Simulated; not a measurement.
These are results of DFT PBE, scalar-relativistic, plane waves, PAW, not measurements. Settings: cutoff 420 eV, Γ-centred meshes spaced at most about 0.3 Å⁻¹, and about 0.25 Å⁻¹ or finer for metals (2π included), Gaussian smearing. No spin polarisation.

All energies are static (0 K, no zero-point motion).

**Question.** Which of these relaxed structures of Si3N2 is the lowest in energy?
A. Space group R-3m (No. 166), trigonal, a = 2.829 Å, c = 25.816 Å. Si on a site of symmetry -3m is surrounded by 6 Si at 2.83 Å and 6 N at 2.96 Å; Si on a site of symmetry 3m has 3 N at 1.79 Å; N has 3 Si at 1.79 Å, 6 N at 2.83 Å and 3 Si at 2.96 Å.
B. Space group I4/mmm (No. 139), tetragonal, a = 2.727 Å, c = 14.025 Å. Si on a site of symmetry 4/mmm is surrounded by 2 Si at 2.39 Å and 4 Si at 2.73 Å; Si on a site of symmetry 4mm is surrounded by 5 N at 1.95 Å and 1 Si at 2.39 Å; around N lie 5 Si at 1.95 Å.

**Answer.** B. The other, A, lies 78 meV/atom higher. Counting N atoms around Si (those within 1.25 times the shortest such distance or 1.15 times the sum of covalent radii, 1.27 where that leaves under three; the shortest distance is added where it exceeds 1.18 times the sum of covalent radii; a slash parts the counts of unlike sites): B has Si 5/8 from 3.3 Å; A has Si 3/6 from 3.0 Å. B holds Si–Si units of three or more atoms (shortest 2.39 Å); in A the shortest Si–Si distance is 2.74 Å, near bonding range too. Origin: A, invented; B, invented, then shaken at random and relaxed again. The lowest form computed isn't among them: it has space group Cmc2_1 (No. 36), 14.0 Å³/atom and lies 0.39 eV/atom below the best shown.

No dispersion correction is applied, so the spacing and binding between layers, chains or molecules are poorly described (R-3m), and this can change margins and order among such cells. Cells relaxed within their symmetry can be saddle points. Some structure types and database cells were kept out of the candidates from the start, so a known form may be missing.
